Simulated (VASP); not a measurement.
ScInTeSe:

```xyz
4
Lattice="2.0250 1.1691 7.1667 -2.0250 1.1691 7.1667 0.0000 -2.3383 7.1667" Properties=species:S:1:pos:R:3 pbc="T T T"
Sc    0.0000    0.0000    0.0000
In    0.0000    0.0000   10.7500
Te    0.0000    0.0000    5.4610
Se    0.0000    0.0000   15.7810
```

The cell was built by a generator and needn't be a form met in nature.

| Quantity | Value |
| --- | --- |
| Program | VASP 6.6.1 |
| Task | relaxation of cell and atoms |
| Functional | PBE |
| Potentials or basis | VASP PAW PBE potentials, release 64 (Sc_sv, In_d, Te, Se) |
| Cutoff | 520 eV |
| k mesh | 5 × 5 × 5 |
| Occupations | gaussian, width 0.15 eV |
| Spin | no spin polarisation |

At the start: pressure 5.6 GPa; volume 25.45 Å³/atom.

How do energy, volume and symmetry change on relaxing?

Over 11 steps the energy falls by 89.4 meV/atom and the volume is 28.60 Å³/atom (+12.4 %); space group R3m (No. 160, to 0.05 Å).

Step by step:
```
step  energy change (eV)  largest force (eV/Å)  pressure (GPa)  volume (Å³)
   1              0.0000                1.0367            5.60       101.80
   2             -0.2496                0.6911           -1.86       115.45
   3             -0.2521                0.6871           -0.47       113.38
   4             -0.2525                0.6691           -0.77       113.86
   5             -0.3060                0.4910           -0.40       113.27
   6             -0.3352                0.3288           -0.02       112.75
   7             -0.3458                0.3176            1.04       111.69
   8             -0.3494                0.1899            0.83       112.12
   9             -0.3495                0.2389            0.65       112.04
  10             -0.3575                0.1051           -0.12       114.32
  11             -0.3576                0.0791            0.03       114.39
```

Final structure:
```yaml
crystal:
  lattice:
    - [2.05205, 1.18475, 7.84192]
    - [-2.05205, 1.18475, 7.84192]
    - [0.00000, -2.36950, 7.84192]
  atoms:
    - { symbol: Sc, position: [0.00305, 0.00305, 0.00305] }
    - { symbol: In, position: [0.49468, 0.49468, 0.49468] }
    - { symbol: Te, position: [0.26062, 0.26062, 0.26062] }
    - { symbol: Se, position: [0.72965, 0.72965, 0.72965] }
```

Timing: the PBE cell relaxation behind this (4 atoms in its input) needed 7.9 min of wall time on one MPI rank of Intel Xeon Platinum 8488C (Sapphire Rapids). The command was `mpirun -np 1 vasp_std > vasp.out`. The host was shared with other jobs.
